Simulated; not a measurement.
## AuCu3-type CaPb3

The computed numbers are results of PBE, scalar-relativistic (no spin polarisation) in a plane-wave PAW code at 420 eV, Γ-centred 8×8×8 mesh, 0.05 eV Gaussian smearing. The datasets are the program's generated set soft_2.

```xyz
4
Lattice="4.9650 0.0000 0.0000 0.0000 4.9650 0.0000 0.0000 0.0000 4.9650" Properties=species:S:1:pos:R:3 pbc="T T T"
Ca    0.0000    0.0000    0.0000
Pb    0.0000    2.4825    2.4825
Pb    2.4825    2.4825    0.0000
Pb    2.4825    0.0000    2.4825
```

The compound is reported in the structure type of the start.

The geometry was relaxed with PBE and stays fixed; the gap of the first row includes a band path, the others are on their meshes. A negative pressure means that the level wants a smaller cell.

| level | k-mesh | gap (eV) | P (GPa) | rough cost (core-min) |
| --- | --- | --- | --- | --- |
| PBE | 8×8×8 | metal | 0.0 | – |

(1) And under PBEsol (8×8×8): gap, pressure?

(2) And under PBE with spin–orbit coupling (8×8×8): gap, pressure?

(3) Give the gap and the pressure for LDA (8×8×8).

(4) Give the gap and the pressure for r²SCAN (8×8×8, 500 eV).

Answers:

(1) Gap zero (metallic), pressure -2.3 GPa; cost roughly 10 core-seconds.

(2) Gap zero (metallic), pressure 0.1 GPa; cost roughly 100 core-seconds.

(3) Gap zero (metallic), pressure -3.9 GPa; cost of the order of 10 core-seconds.

(4) Gap zero (metallic), pressure -1.1 GPa; cost of the order of 28 core-seconds.

**Why the levels differ.**

To first order a pressure P at this geometry moves the equilibrium volume by ΔV/V ≈ P/B0, with B0 = 38 GPa from PBE's equation of state: r²SCAN −1.13/37.9 = −3.0 %, about 29.7 Å³/atom; PBEsol −2.34/37.9 = −6.2 %, about 28.7 Å³/atom; LDA −3.95/37.9 = −10.4 %, about 27.4 Å³/atom (from 30.60). These are estimates, not relaxations, and those over 6 % overshoot where the cell shrinks, since it stiffens.

The pressures rise from LDA over PBEsol to PBE. The gradient terms favour an uneven density and so weaken the binding; PBEsol's are smaller than PBE's, and LDA has none.

Pressures are a third of the stress tensor's trace; costs are rough, on shared cores (Arm Neoverse V1).

CaPb3 is metallic at every level, as its electron count suggests. Calcium gives up much of its 4s charge, but spread over the lead sublattice this leaves the Pb 6p shell less than half full, while the 6s pair lies deeper and takes little part in bonding. Overlap between neighbouring Pb atoms broadens the 6p states into wide bands that cross the Fermi level, so the compound is better seen as a polar intermetallic than as a salt with a closed-shell anion.

Spin–orbit coupling is strong in Pb 6p, yet it moves the pressure only to 0.1 GPa. Probably the split p states are both partly occupied, so that much of the energy shift cancels in the sum over filled states and varies little with volume. This doesn't make the coupling negligible for the electronic structure: it can lift degeneracies and reshape the Fermi surface while the gap stays zero. The equilibrium volume is thus far more sensitive to the choice of functional than to spin–orbit coupling.
